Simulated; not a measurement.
# TiPbO3 (110): surface energy and levels, part 2 of 2

This session takes TiPbO3 and sets out to compute energy, relaxation and work function or band edges of the (110) face.

DFT PBE, scalar-relativistic, plane waves, PAW.

### 5 All atoms of the slab relaxed

input.yaml

```yaml
crystal:
  lattice:
    - [3.9664957943, 0.0, 0.0]
    - [0.0, 5.6094721475, 0.0]
    - [0.0, 0.0, 26.2189442949]
  atoms:
    - { symbol: O, position: [0.5, 0.25, 0.2860527074] }
    - { symbol: O, position: [0.5, 0.75, 0.2860527074] }
    - { symbol: Pb, position: [0.0, 0.5, 0.3395395305] }
    - { symbol: Ti, position: [0.5, 0.0, 0.3395395305] }
    - { symbol: O, position: [0.0, 0.0, 0.3395395305] }
    - { symbol: O, position: [0.5, 0.75, 0.3930263537] }
    - { symbol: O, position: [0.5, 0.25, 0.3930263537] }
    - { symbol: Pb, position: [0.0, 0.0, 0.4465131768] }
    - { symbol: Ti, position: [0.5, 0.5, 0.4465131768] }
    - { symbol: O, position: [0.0, 0.5, 0.4465131768] }
    - { symbol: O, position: [0.5, 0.25, 0.5] }
    - { symbol: O, position: [0.5, 0.75, 0.5] }
    - { symbol: Pb, position: [0.0, 0.5, 0.5534868232] }
    - { symbol: Ti, position: [0.5, 0.0, 0.5534868232] }
    - { symbol: O, position: [0.0, 0.0, 0.5534868232] }
    - { symbol: O, position: [0.5, 0.75, 0.6069736463] }
    - { symbol: O, position: [0.5, 0.25, 0.6069736463] }
    - { symbol: Pb, position: [0.0, 0.0, 0.6604604695] }
    - { symbol: Ti, position: [0.5, 0.5, 0.6604604695] }
    - { symbol: O, position: [0.0, 0.5, 0.6604604695] }
    - { symbol: O, position: [0.5, 0.25, 0.7139472926] }
    - { symbol: O, position: [0.5, 0.75, 0.7139472926] }
basis:
  ecutwfc: 420
kpoints:
  mp_grid: { grid: [7, 5, 1] }
hamiltonian:
  xc: pbe
scf:
  occupations: { method: gaussian, width: 0.05 }
output:
  forces: true
  eigenvalues: true
  write_density: true
  write_potential: true
  elf: true
  volumetric_format: npy
relax:
  adjacent_minimum: "off"
  f_tol: 0.02
  max_steps: 60
efield:
  axis: 3
  dipole_correction: true
  ramp_width: 0.04
```

The run is started by

```bash
> dft run input.yaml --threads 4 --pin off --max-ram 9216MiB --backend cpu --events-out ev --progress --plain --runs-dir out
```

The program printed:

```text
Warning: RAYON_NUM_THREADS=4 ignored (pool sized by the plan → 4); use --threads N
Engine: dft, aarch64-unknown-linux-gnu
Pseudopotentials: kind: paw
Pseudopotential: O, paw, valence charge 6, recommended cutoff 420 eV (normal), O.paw
Pseudopotential: Pb, paw, valence charge 14, recommended cutoff 420 eV (normal), Pb.paw
Pseudopotential: Ti, paw, valence charge 12, recommended cutoff 420 eV (normal), Ti.paw
Functional definition: PBE
  parameter kappa = 0.804
  parameter beta = 0.06672455060314922
  exchange = pbe_x(kappa = kappa, mu = beta*pi^2/3)
  correlation = pbe_c(beta = beta)
Crystal: 22 atoms, lattice volume = 583.370 Å³
Basis set: ecut = 420 eV, 11437 PW (Γ), exchange–correlation on 54×80×360 points (8 copies of the dense FFT grid, shifted against one another)
Bands: 116, of which v1, the nominal top of the filled ones, is band 94 counted from 1 (93 counted from 0)
Symmetry: 4 space group operations
k-points: 12 of 35
Non-local potential: O, projectors of the file, l = 0: 2, l = 1: 2, l = 2: 1
Non-local potential: Pb, projectors of the file, l = 0: 2, l = 1: 2, l = 2: 2, l = 3: 2
Non-local potential: Ti, projectors of the file, l = 0: 3, l = 1: 2, l = 2: 3, l = 3: 1
PAW form: soft (Blöchl's): semilocal exchange-correlation on the pseudo side does not see the compensation charge
PAW one-centre angular grid: O, 110 points (default); XC on 64 Gauss nodes
PAW one-centre angular grid: Pb, 590 points (default); XC on 64 Gauss nodes
PAW one-centre angular grid: Ti, 590 points (default); XC on 64 Gauss nodes
Initial density: superposition of atomic densities (neutral atoms: chi_scale 0, normalization atom), corrected by the library's trained network
Initial wavefunctions: pseudopotential atomic-orbital guess
Functional: x = pbe(κ = 0.804, μ = 0.2195149727645171), c = pbe(β = 0.06672455060314922)
SCF iter   1: F=—  HF=-65572.429045 eV  |F-HF|=—  |Δ(HF+E_count)|=         —  Δρ=1.23e-2  dr2=1.91e0  ethr=1.77e-3  p=0.000 e·Å  D=1.19e-13 V/Å  ΔV_dip=-0.00 eV  dr2_dipole=7.96e-9  V_vac-E_F(+/−)=8.73/8.73 eV  ⟨swp⟩=7.2  Hψ=5999  notcnv=0  defer=115
efield: sawtooth ramp at fractional position 0.9800 (placed from the atoms, in the widest stretch of the axis that holds none; the zero of the levels goes with the place), width 0.0400; the density the first Hamiltonian is built on has a dipole p = 0.000 e·Å; the dipole correction subtracts the counter field D = 1.19e-13 V/Å, which shifts the + side's vacuum level by -0.00 eV against the − side's; the planar-averaged density in the ramp window peaks in size at 7.9e-6 e/Å³
preconditioner: auto → LDOS  [metal: Δε(μ)=0.000 eV  Ē_g=11.909 eV  σ=0.050 eV  W_gap=0.00  n_scr=120 (ndim 8)  ℏωp=19.2 eV  f_vac=0.504  D(μ)=23.33/eV (n_scr^D=188)  β→1.0]
SCF iter   2: F=—  HF=-65572.387259 eV  |F-HF|=—  |Δ(HF+E_count)|=   4.18e-2  Δρ=1.92e-2  dr2=7.93e-1  ethr=1.02e-3  p=0.000 e·Å  D=8.39e-6 V/Å  ΔV_dip=-0.00 eV  dr2_dipole=9.91e-6  V_vac-E_F(+/−)=8.76/8.76 eV  ⟨swp⟩=2.0  Hψ=1685  notcnv=0  defer=176
SCF iter   3: F=—  HF=-65572.301551 eV  |F-HF|=—  |Δ(HF+E_count)|=   8.57e-2  Δρ=6.50e-3  dr2=2.95e-1  ethr=4.22e-4  p=0.000 e·Å  D=5.61e-6 V/Å  ΔV_dip=-0.00 eV  dr2_dipole=2.39e-6  V_vac-E_F(+/−)=8.75/8.75 eV  ⟨swp⟩=2.0  Hψ=1429  notcnv=0  defer=178
SCF iter   4: F=—  HF=-65572.285631 eV  |F-HF|=—  |Δ(HF+E_count)|=   1.59e-2  Δρ=2.80e-3  dr2=9.30e-2  ethr=1.57e-4  p=0.000 e·Å  D=3.21e-6 V/Å  ΔV_dip=-0.00 eV  dr2_dipole=1.90e-6  V_vac-E_F(+/−)=8.74/8.74 eV  ⟨swp⟩=2.0  Hψ=1768  notcnv=0  defer=178
SCF iter   5: F=—  HF=-65572.281697 eV  |F-HF|=—  |Δ(HF+E_count)|=   3.93e-3  Δρ=1.55e-3  dr2=2.41e-2  ethr=4.95e-5  p=0.000 e·Å  D=1.94e-6 V/Å  ΔV_dip=-0.00 eV  dr2_dipole=4.12e-7  V_vac-E_F(+/−)=8.72/8.72 eV  ⟨swp⟩=2.1  Hψ=1743  notcnv=0  defer=183
SCF iter   6: F=—  HF=-65572.281093 eV  |F-HF|=—  |Δ(HF+E_count)|=   6.03e-4  Δρ=7.72e-4  dr2=4.92e-3  ethr=1.28e-5  p=0.000 e·Å  D=1.41e-6 V/Å  ΔV_dip=-0.00 eV  dr2_dipole=2.21e-7  V_vac-E_F(+/−)=8.72/8.72 eV  ⟨swp⟩=1.8  Hψ=1667  notcnv=0  defer=173
SCF iter   7: F=—  HF=-65572.280723 eV  |F-HF|=—  |Δ(HF+E_count)|=   3.70e-4  Δρ=6.91e-4  dr2=4.66e-3  ethr=2.61e-6  p=0.000 e·Å  D=3.50e-7 V/Å  ΔV_dip=-0.00 eV  dr2_dipole=3.84e-8  V_vac-E_F(+/−)=8.72/8.72 eV  ⟨swp⟩=1.9  Hψ=1492  notcnv=0  defer=173
SCF iter   8: F=—  HF=-65572.280697 eV  |F-HF|=—  |Δ(HF+E_count)|=   2.58e-5  Δρ=4.01e-4  dr2=1.55e-3  ethr=2.48e-6  p=0.000 e·Å  D=2.24e-7 V/Å  ΔV_dip=-0.00 eV  dr2_dipole=2.51e-9  V_vac-E_F(+/−)=8.71/8.71 eV  ⟨swp⟩=1.8  Hψ=1242  notcnv=0  defer=173
SCF iter   9: F=—  HF=-65572.280602 eV  |F-HF|=—  |Δ(HF+E_count)|=   9.53e-5  Δρ=3.07e-4  dr2=7.00e-4  ethr=8.26e-7  p=0.000 e·Å  D=1.74e-7 V/Å  ΔV_dip=-0.00 eV  dr2_dipole=1.16e-9  V_vac-E_F(+/−)=8.71/8.71 eV  ⟨swp⟩=2.0  Hψ=1600  notcnv=0  defer=173
SCF iter  10: F=—  HF=-65572.280620 eV  |F-HF|=—  |Δ(HF+E_count)|=   1.80e-5  Δρ=1.95e-4  dr2=3.16e-4  ethr=3.72e-7  p=0.000 e·Å  D=1.59e-7 V/Å  ΔV_dip=-0.00 eV  dr2_dipole=9.94e-11  V_vac-E_F(+/−)=8.71/8.71 eV  ⟨swp⟩=1.8  Hψ=1372  notcnv=0  defer=173
SCF iter  11: F=—  HF=-65572.280633 eV  |F-HF|=—  |Δ(HF+E_count)|=   1.25e-5  Δρ=1.08e-4  dr2=8.76e-5  ethr=1.68e-7  p=0.000 e·Å  D=1.53e-7 V/Å  ΔV_dip=-0.00 eV  dr2_dipole=2.00e-11  V_vac-E_F(+/−)=8.71/8.71 eV  ⟨swp⟩=1.8  Hψ=1340  notcnv=0  defer=173
SCF iter  12: F=—  HF=-65572.280650 eV  |F-HF|=—  |Δ(HF+E_count)|=   1.77e-5  Δρ=9.55e-5  dr2=4.58e-5  ethr=4.66e-8  p=0.000 e·Å  D=1.45e-7 V/Å  ΔV_dip=-0.00 eV  dr2_dipole=1.50e-10  V_vac-E_F(+/−)=8.71/8.71 eV  ⟨swp⟩=2.0  Hψ=1640  notcnv=0  defer=173
SCF iter  13: F=-65572.280645 eV  HF=-65572.280650 eV  |F-HF|=5.39e-6  |Δ(HF+E_count)|=   3.20e-7  Δρ=3.17e-5  dr2=9.82e-6  ethr=5.32e-9  p=0.000 e·Å  D=8.97e-8 V/Å  ΔV_dip=-0.00 eV  dr2_dipole=3.01e-11  V_vac-E_F(+/−)=8.71/8.71 eV  ⟨swp⟩=19.3  Hψ=14533  notcnv=0
SCF 1 converged in 13 iterations: F = -65572.280645 eV  dr2 = 9.82e-6
relax step   1: F+E_penalty+E_count = -65572.28064465 eV  Δ(F+E_penalty+E_count) = +0.000e0 eV  max|allowed force component| = 2.908e0 eV/Å  Δτ_max = 0.0000 Å  (13 SCF iters, dr2 threshold 1.00e-5 eV, accepted)
[... 15 lines left out ...]
relax step   2: F+E_penalty+E_count = -65573.38368724 eV  Δ(F+E_penalty+E_count) = -1.103e0 eV  max|allowed force component| = 2.023e0 eV/Å  Δτ_max = 0.1961 Å  (9 SCF iters, dr2 threshold 1.00e-4 eV, accepted)
[... 27 lines left out ...]
relax step   4: F+E_penalty+E_count = -65574.74467087 eV  Δ(F+E_penalty+E_count) = -3.894e-1 eV  max|allowed force component| = 3.810e-1 eV/Å  Δτ_max = 0.1949 Å  (9 SCF iters, dr2 threshold 1.00e-4 eV, accepted)
[... 25 lines left out ...]
relax step   6: F+E_penalty+E_count = -65574.94211085 eV  Δ(F+E_penalty+E_count) = -6.289e-2 eV  max|allowed force component| = 1.709e-1 eV/Å  Δτ_max = 0.1941 Å  (8 SCF iters, dr2 threshold 1.35e-5 eV, accepted)
[... 22 lines left out ...]
relax step   8: F+E_penalty+E_count = -65574.95958171 eV  Δ(F+E_penalty+E_count) = -5.704e-3 eV  max|allowed force component| = 8.669e-2 eV/Å  Δτ_max = 0.0110 Å  (7 SCF iters, dr2 threshold 1.69e-5 eV, accepted)
[... 24 lines left out ...]
relax step  10: F+E_penalty+E_count = -65574.96260980 eV  Δ(F+E_penalty+E_count) = -9.128e-4 eV  max|allowed force component| = 1.269e-2 eV/Å  Δτ_max = 0.0085 Å  (9 SCF iters, accepted)
WARN: The output density's exchange-correlation potential varies sharply where the density is thin. Do not read a vacuum level from v_tot or v_xc, or from such a field of the output density. On a cell that repeats whose density bears no net charge and no dipole along the vacuum's axis use v_es (v_loc + v_h of the components); under efield.dipole_correction with no amplitude use v_es + v_field, which holds any external_charges[].barrier, or the levels of the report's work_function block, which leave it out; under a non-zero efield.amplitude the vacuum is tilted and has no level; on a cell that repeats and bears such a dipole with no correction it is tilted too, and efield.dipole_correction with no amplitude gives each side of its ramp a level where efield: is served; in a cell that repeats whose density bears a net charge (total_charge, or a fill off its count) it is curved and has none; of a slab under crystal.periodic whose density bears no net charge use v_es, which has a level on each side, short of where the two are joined; of another it falls or rises all the way out and has none; of a slab beside external_charges read slab_vacuum_level instead, which it has where they leave it neutral. The grid or the basis barely resolves most such structure, and the values can differ between equally converged runs; as a rule a tighter scf.convergence.dr2_threshold does not remove it. Where the density itself ripples (under the LDA too) a higher basis.ecutwfc lessens it. The files hold the spikes' plane waves up to the density's cutoff. Files: v_tot_of_output_density and the like, and their columns of v_z.tsv (output.write_potential); v_xc_of_output_density and the like, and their columns of v_comp_z.tsv (output.write_potential_components). Measured: with its Gaussian average of σ = 0.25 Å subtracted twice, the exchange-correlation potential is over 0.1 eV at 90 of the grid points where the equally averaged density (valence and model cores) is under 1e-3 e/Å³, and 0.181 eV at the most among them, at an averaged density of 5.0e-7 e/Å³. The input density's (outcome.potential() and, of a run that writes arrays, v_tot and v_xc) is over 0.1 eV, so measured, at 376 points of its own thin density, 0.136 eV at the most. See output.write_potential in the manual, Limitations
SCF converged after 9 iterations
Free energy (F): -65574.962610 eV
Harris-Foulkes:  -65574.962610 eV  (|F-HF|=1.46e-7)
Internal energy: -65574.928368 eV  (E = F + TS)
E sigma→0 (E₀):  -65574.945489 eV
Entropy (-TS):   -0.034242 eV (-1.556 meV/atom)
Fermi energy:    1.197946 eV
Dipole field:    D = 0.000001 V/Å  (p = 0.000002 e·Å, saw-weighted, corrected)
Work function:   Φ+ = 5.8465 eV   Φ− = 5.8465 eV
Levels:          The Fermi level and band energies are counted from a zero that moves with the ramp; work functions are not
--- Per-component energies (eV) ---
  E_band       = -2289.656481
  E_kinetic    = 4661.542269
  E_local      = -181592.685195  (includes V_loc(G=0)·N_el)
  E_nonlocal   = 2086.621872
  E_hartree    = 88685.688706
  E_xc         = -2302.957662
  E_vxc        = -2330.566975  (∫ρ·V_xc dr)
  E_paw        = -48002.699826  (= ΣΔE_a)
  E_vpaw       = -2485.989155  (= ΣTr[D̂ρ^β])
  E_aug_tail   = 0.034084  (compensation charges beyond the density's cutoff)
  E_efield     = 0.000000  (sawtooth field / dipole correction)
  E_vefield    = -0.000000  (∫n·V_field dr)
  E_ewald      = 70889.527385
  E_smearing   = -0.034242  (= −TS)
  E_closure    = 0.000000  (closes the sum)
  Σ components = -65574.962610   (vs F -65574.962610, Δ=0.00e0)
--- Forces (eV/Å), atoms counted from 1 ---
  atom   1  O     -0.00000000     0.00451700     0.00073232
  atom   2  O      0.00000000    -0.00451700     0.00073232
  atom   3  Pb     0.00000000     0.00000000    -0.00485310
  atom   4  Ti     0.00000000     0.00000000    -0.00863367
  atom   5  O     -0.00000000    -0.00000000     0.00070102
  atom   6  O      0.00000000    -0.01244937     0.00838131
  atom   7  O     -0.00000000     0.01244937     0.00838131
  atom   8  Pb    -0.00000000    -0.00000000     0.01265322
  atom   9  Ti     0.00000000     0.00000000    -0.00327407
  atom  10  O      0.00000000    -0.00000000    -0.00574132
  atom  11  O      0.00000000    -0.00000767     0.00000459
  atom  12  O     -0.00000000     0.00000767     0.00000459
  atom  13  Pb     0.00000000    -0.00000000    -0.01269285
  atom  14  Ti    -0.00000000     0.00000000     0.00324978
  atom  15  O     -0.00000000    -0.00000000     0.00573948
  atom  16  O     -0.00000000     0.01244525    -0.00837980
  atom  17  O      0.00000000    -0.01244525    -0.00837980
  atom  18  Pb    -0.00000000    -0.00000000     0.00485855
  atom  19  Ti    -0.00000000    -0.00000000     0.00870814
  atom  20  O      0.00000000     0.00000000    -0.00070794
  atom  21  O      0.00000000    -0.00450872    -0.00074200
  atom  22  O     -0.00000000     0.00450872    -0.00074200
  max |Σ_I F_I| component: 8.10e-8 eV/Å
--- Band table (eV; the first three rows and the last of 12) ---
[... 4 lines left out ...]
--- Relaxed structure (10 steps of the walk, 10 accepted, 0 SCFs on fresh bases) ---
  F+E_penalty+E_count = -65574.96260980 eV   max|allowed force component| = 1.269e-2 eV/Å
  atoms:
    - { symbol: O, position: [0.5, 0.25825567586032394, 0.2903581941805677] }
    - { symbol: O, position: [0.5, 0.7417443241396763, 0.2903581941805677] }
    - { symbol: Pb, position: [1.4707649665935166e-17, 0.5000000000000001, 0.2994570269568774] }
    - { symbol: Ti, position: [0.5, -3.865612107648536e-20, 0.33602442465155113] }
    - { symbol: O, position: [-9.087645595250412e-19, -3.865612107476317e-20, 0.34201617085413394] }
    - { symbol: O, position: [0.5, 0.7577739408065228, 0.3972247727730593] }
    - { symbol: O, position: [0.5, 0.24222605919347734, 0.3972247727730593] }
    - { symbol: Pb, position: [2.2686474912928683e-18, -3.8656121074516476e-20, 0.4403304709854545] }
    - { symbol: Ti, position: [0.5, 0.5000000000000001, 0.44428129300427677] }
    - { symbol: O, position: [-6.849766398253736e-19, 0.5000000000000001, 0.4483799318027635] }
    - { symbol: O, position: [0.5, 0.2499999407990231, 0.4999999605671905] }
    - { symbol: O, position: [0.5, 0.750000059200977, 0.4999999605671905] }
    - { symbol: Pb, position: [-2.2688303468683198e-18, 0.5000000000000001, 0.5596700273476849] }
    - { symbol: Ti, position: [0.5, -3.8656121074094926e-20, 0.5557187470892222] }
    - { symbol: O, position: [6.84983702914193e-19, -3.865612107434094e-20, 0.5516200489483218] }
    - { symbol: O, position: [0.5, 0.7422260198982624, 0.602775207925623] }
    - { symbol: O, position: [0.5, 0.25777398010173774, 0.602775207925623] }
    - { symbol: Pb, position: [-1.4707638068369222e-17, -3.8656121074177705e-20, 0.7005429414364901] }
    - { symbol: Ti, position: [0.5, 0.5000000000000001, 0.6639754026993995] }
    - { symbol: O, position: [9.087926981778704e-19, 0.5000000000000001, 0.6579837524600863] }
    - { symbol: O, position: [0.5, 0.2417443378228327, 0.7096417454354305] }
    - { symbol: O, position: [0.5, 0.7582556621771676, 0.7096417454354305] }
```

It took 6.8 min on 4 threads of Arm Neoverse V2, shared host; peak memory 1.9 GiB.

The steps of the relaxation:

| step | energy from step 1 (eV/cell) | largest force component (eV/Å) |
| --- | --- | --- |
| 1 | 0.0000 | 2.9078 |
| 2 | -1.1030 | 2.0234 |
| 3 | -2.0746 | 0.8405 |
| 4 | -2.4640 | 0.3810 |
| 5 | -2.5986 | 0.2563 |
| 6 | -2.6615 | 0.1709 |
| 7 | -2.6732 | 0.1951 |
| 8 | -2.6789 | 0.0867 |
| 9 | -2.6811 | 0.0448 |
| 10 | -2.6820 | 0.0127 |

Step 1 is the start.

This gives work function 5.85 eV.

Plane-averaged electrostatic potential energy of an electron across the slab, counted from the Fermi level:

z (Å), V (eV) and a bar:
```
     1.75       5.85 ##############################
     2.33       5.85 ##############################
     2.62       5.85 ##############################
     3.20       5.85 ##############################
     3.50       5.85 ##############################
     4.08       5.85 ##############################
     4.66       5.84 ##############################
     4.95       5.84 ##############################
     5.54       5.81 ##############################
     5.83       5.76 ##############################
     6.41       5.31 #############################
     6.99       1.60 #####################
     7.28      -4.10 ##########
     7.87      -7.76 ##
     8.16      -6.52 #####
     8.74      -5.53 #######
     9.03      -3.96 ##########
     9.61       2.53 #######################
    10.20      -0.32 #################
    10.49      -2.20 ##############
    11.07      -5.39 #######
    11.36      -8.61 
    11.94      -8.80 
    12.53       0.28 ###################
    12.82      -0.28 #################
    13.40      -0.28 #################
    13.69       0.28 ###################
    14.27      -8.80 
    14.86      -8.61 
    15.15      -5.39 #######
    15.73      -2.20 ##############
    16.02      -0.32 #################
    16.61       2.53 #######################
    17.19      -3.96 ##########
    17.48      -5.53 #######
    18.06      -6.52 #####
    18.35      -7.76 ##
    18.94      -4.10 ##########
    19.23       1.60 #####################
    19.81       5.31 #############################
    20.39       5.76 ##############################
    20.68       5.81 ##############################
    21.27       5.84 ##############################
    21.56       5.84 ##############################
    22.14       5.85 ##############################
    22.72       5.85 ##############################
    23.01       5.85 ##############################
    23.60       5.85 ##############################
    23.89       5.85 ##############################
    24.47       5.85 ##############################
```

Density in a lattice plane of the grid's cell (edges 3.97 and 26.22 Å, at 0.500 of the third edge), which holds Pb and Ti and O.

Ten even steps from '0' (0.00 e/Å³) to '9' (9.61 e/Å³):
```
000000
000000
000000
000000
000000
000000
611711
000000
820002
000000
712921
000000
000000
920002
000000
000000
000000
000000
000000
000000
```
Columns run along the first of these edges and rows up along the second, over one cell in 6 and 20 even steps from the bottom left corner. Atoms in the plane (fractional): Pb at (0.00, 0.30), Ti at (0.50, 0.44), O at (1.00, 0.45), Pb at (1.00, 0.56), Ti at (0.50, 0.66), O at (0.00, 0.66).

ELF in the same plane.

Ten even steps from ' ' (0.00) to '@' (0.78):
```
            
            
            
            
            
**::  ::  ::
**@@++++++@@
--::  ..  ::
  ==::  ::==
..    ..    
==@@**..**@@
--..      ..
--::      ::
  --..  ..--
==--      --
            
            
            
            
            
```
Columns run along the first of these edges and rows up along the second, over one cell in 6 and 20 even steps from the bottom left corner. Atoms in the plane (fractional): Pb at (0.00, 0.30), Ti at (0.50, 0.44), O at (1.00, 0.45), Pb at (1.00, 0.56), Ti at (0.50, 0.66), O at (0.00, 0.66).

Both are smooth fields of the valence electrons: close to the nuclei they are not physical.

Maxima of ELF outside the ion cores: 0.86 beside O, off the lines to its neighbours, 0.6 Å from O; 0.85 in the shell around O, 0.6 Å from O.

### 6 Surface energy and levels of (110)

|  | as cut | relaxed |
| --- | --- | --- |
| gap of the slab on the mesh | none (metal or semimetal) | none (metal or semimetal) |
| work function | 8.71 eV | 5.85 eV |
| bulk valence top under the vacuum level | 8.75 eV | n/a |
| bulk conduction bottom under the vacuum level | 7.09 eV | n/a |
| dipole along +c (e·Å/cell) | 0.000 | 0.000 |

The bulk's band edges are placed through the mean potential in the slab's middle.

How the layers moved (bottom to top):

```tsv
plane	atoms	spacing to the next, as cut (Å)	relaxed (Å)	change (%)	rumpling (Å)
1	O2	1.402	0.930	-33.7	0.000
2	TiPbO	1.402	1.872	+33.5	1.116
3	O2	1.402	1.235	-11.9	0.000
4	TiPbO	1.402	1.460	+4.1	0.211
5	O2	1.402	1.460	+4.1	0.000
6	TiPbO	1.402	1.235	-11.9	0.211
7	O2	1.402	1.872	+33.5	0.000
8	TiPbO	1.402	0.930	-33.7	1.116
9	O2				0.000
```

### 7 Results

What follows sums up all 2 parts.

```
                               quantity               value
          slab (110), cut with O on top  not stoichiometric
work function, (110), cut with O on top             5.85 eV
```

What this shows: The outermost spacing at the top of (110) contracts by 33.7 %, and relaxation gains 0.966 J/m² a face. The slab's composition (Ti2Pb2O7) differs from the bulk's, so its surface energy depends on the chemical potentials and is not given. Though the bulk is gapped (1.66 eV), this slab has states at the Fermi level, from a polar cut or dangling bonds. Inner planes relax by over 3 % too, so the slab is too thin to hold a bulk-like region. These runs have no spin-orbit coupling; with Pb it would split and shift bands. Spin polarisation is off in the runs that give these values; a magnetic solution could lie lower.
